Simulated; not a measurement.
A plane-wave DFT run (scalar-relativistic PAW potentials unless the input names others): input and command.

```yaml
crystal:
  lattice:
    - [2.2315742114, -6.6268118953, 0.0]
    - [2.2315742114, 6.6268118953, 0.0]
    - [0.0, 0.0, 5.4275628172]
  atoms:
    - { symbol: Rb, position: [0.8810211404, 0.1189788596, 0.25] }
    - { symbol: Rb, position: [0.1189788596, 0.8810211404, 0.75] }
    - { symbol: Br, position: [0.6195633295, 0.3804366705, 0.25] }
    - { symbol: Br, position: [0.3804366705, 0.6195633295, 0.75] }
basis:
  ecutwfc: 420
kpoints:
  mp_grid: { grid: [6, 6, 4] }
hamiltonian:
  xc: pbe
scf:
  occupations: { method: gaussian, width: 0.02 }
  max_iter: 75
output:
  forces: true
  eigenvalues: true
  stress: true
total_charge: 0.5
```

```bash
dft run input.yaml --threads 1 --pin off --max-ram 2560MiB --backend cpu --events-out ev --progress --plain --runs-dir out
```

Abridged log:
```
Basis set: ecut = 420 eV, 3151 PW (Γ), exchange–correlation on 96×96×80 points (8 copies of the dense FFT grid, shifted against one another)
Bands: 20, of which v1, the nominal top of the filled ones, is band 16 counted from 1 (15 counted from 0)
Symmetry: 8 space group operations
k-points: 39 of 144
SCF iter   1: F=—  HF=-12108.759796 eV  |F-HF|=—  |Δ(HF+E_count)|=         —  Δρ=1.00e-2  dr2=2.95e-1  ethr=1.77e-3  ⟨swp⟩=9.6  Hψ=4835  notcnv=0
SCF iter   2: F=—  HF=-12108.608572 eV  |F-HF|=—  |Δ(HF+E_count)|=   1.51e-1  Δρ=5.69e-3  dr2=5.13e-2  ethr=9.36e-4  ⟨swp⟩=3.0  Hψ=2018  notcnv=0  defer=1
SCF iter   3: F=—  HF=-12108.609844 eV  |F-HF|=—  |Δ(HF+E_count)|=   1.27e-3  Δρ=1.75e-3  dr2=9.10e-3  ethr=1.63e-4  ⟨swp⟩=2.8  Hψ=1631  notcnv=0  defer=1
SCF iter   4: F=—  HF=-12108.610862 eV  |F-HF|=—  |Δ(HF+E_count)|=   1.02e-3  Δρ=1.81e-3  dr2=5.40e-3  ethr=2.89e-5  ⟨swp⟩=3.7  Hψ=1515  notcnv=0  defer=1
SCF iter   5: F=—  HF=-12108.609850 eV  |F-HF|=—  |Δ(HF+E_count)|=   1.01e-3  Δρ=6.37e-4  dr2=8.27e-4  ethr=1.72e-5  ⟨swp⟩=1.1  Hψ=806  notcnv=0  defer=1
SCF iter   6: F=—  HF=-12108.609919 eV  |F-HF|=—  |Δ(HF+E_count)|=   6.90e-5  Δρ=3.36e-4  dr2=2.21e-4  ethr=2.63e-6  ⟨swp⟩=2.4  Hψ=1277  notcnv=0  defer=1
SCF iter   7: F=—  HF=-12108.609888 eV  |F-HF|=—  |Δ(HF+E_count)|=   3.15e-5  Δρ=8.26e-5  dr2=1.45e-5  ethr=7.03e-7  ⟨swp⟩=2.3  Hψ=1091  notcnv=0  defer=1
SCF iter   8: F=—  HF=-12108.609838 eV  |F-HF|=—  |Δ(HF+E_count)|=   4.92e-5  Δρ=1.95e-5  dr2=7.74e-7  ethr=4.61e-8  ⟨swp⟩=2.1  Hψ=1313  notcnv=0  defer=1
SCF iter   9: F=-12108.609839 eV  HF=-12108.609839 eV  |F-HF|=2.15e-8  |Δ(HF+E_count)|=   1.17e-7  Δρ=4.38e-6  dr2=3.41e-8  ethr=3.17e-10  ⟨swp⟩=5.2  Hψ=4288  notcnv=0
SCF 1 converged in 9 iterations: F = -12108.609839 eV  dr2 = 3.41e-8
SCF converged after 9 iterations
Free energy (F): -12108.609839 eV
Harris-Foulkes:  -12108.609839 eV  (|F-HF|=2.15e-8)
Internal energy: -12108.605716 eV  (E = F + TS)
E sigma→0 (E₀):  -12108.607777 eV
Entropy (-TS):   -0.004123 eV (-1.031 meV/atom)
Fermi energy:    1.131419 eV
--- Forces (eV/Å), atoms counted from 1 ---
  atom   1  Rb     0.00000000     0.00282077     0.00000000
  atom   2  Rb     0.00000000    -0.00282077     0.00000000
  atom   3  Br     0.00000000     0.08385894     0.00000000
  atom   4  Br     0.00000000    -0.08385894     0.00000000
--- Stress (GPa, compression-positive) ---
        1.162070       0.000000       0.000000
        0.000000       1.342181       0.000000
        0.000000       0.000000       1.538051
  P = ⅓ Tr σ = 1.3474 GPa (13.474 kbar)
```

**Question.** What is wrong with this input?

**Answer.** The fault is a net charge on a solid that should be neutral, 0.5 electrons a cell too few, offset by a uniform background, so that energy and pressure hang on that convention (total_charge: not typed → 0.5, the first being the value of the sound run). Setting it back cures it. The run converged all the same, with a total energy on another zero, pressure 1.35 GPa (with the neutralising background of the charged cell), largest force 0.084 eV/Å, no gap on the mesh, so convergence alone doesn't show that an input is right. A reference run on usual settings, whose relaxation ended at this geometry, converged, and the end of its own relaxation has pressure 0.01 GPa, largest force 0.001 eV/Å, gap on the mesh 3.98 eV.

It took 6.4 s on 1 thread of Arm Neoverse V2 (shared host), peak memory 0.42 GiB.